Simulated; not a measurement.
**Be and Cd on the sites of zinc blende: ordering energies of Be2CdTe3**

Level of theory: DFT PBE, scalar-relativistic, plane waves, PAW. Settings: cutoff 420 eV, Γ-centred meshes spaced at most about 0.3 Å⁻¹ (2π included), Gaussian smearing. No spin polarisation.

Temperature and zero-point effects are left out. Each row is a relaxed arrangement of Be and Cd on shared sites of the zinc blende type. The column n gives the unlike atoms among the 12 nearest shared sites, averaged over those sites; energies count from the lowest row.

```
row      space group    source  atoms  n (of 12)  V (Å³/atom)  gap on mesh (eV)  ΔE (meV/atom)
  1   P3m1 (No. 156)  invented      6       4.00        26.85              1.52           53.0
  2  I-4m2 (No. 119)  invented      6       5.33        26.74              1.81              ?
  3    Imm2 (No. 44)  invented      6       6.67        26.51              1.76            0.0
```

The cell of row 2:

```cif
data_structure
_symmetry_space_group_name_H-M 'I-4m2'
_symmetry_Int_Tables_number 119
_cell_length_a 4.1725
_cell_length_b 4.1725
_cell_length_c 18.4303
_cell_angle_alpha 90.000
_cell_angle_beta 90.000
_cell_angle_gamma 90.000
_cell_volume 320.86
loop_
_atom_site_label
_atom_site_type_symbol
_atom_site_symmetry_multiplicity
_atom_site_Wyckoff_symbol
_atom_site_fract_x
_atom_site_fract_y
_atom_site_fract_z
_atom_site_occupancy
Be1 Be 4 e 0.50000 0.50000 0.17521 1
Cd1 Cd 2 a 0.00000 0.00000 0.00000 1
Te1 Te 4 f 0.50000 0.00000 0.39744 1
Te2 Te 2 c 0.00000 0.50000 0.25000 1
```

Question: Take rows 1 and 3 to fix a model with nearest pairs alone, and estimate the missing value.

Answer: The slope is (0.0 − 53.0)/(6.67 − 4.00) = -19.9 meV/atom for each unlike neighbour. At n = 5.33 that gives 53.0 + (-19.9) × (5.33 − 4.00) = 26.5 meV/atom. The computed value is 19.5 meV/atom, so the model is off by +7.0. For this one row the model comes near; strain from unlike sizes and farther pairs are left out.

Spin–orbit coupling, which can matter for Te, is left out. Kohn–Sham gaps at this level usually fall short of measured ones. The missing spin–orbit coupling can work the other way here. The lowest form computed is outside the table: Cmc2_1, 10 meV/atom below the lowest row. Only small cells were tried; in real samples the shared sites are often disordered. Some types were kept out of the candidates beforehand, so the set may lack a known form.
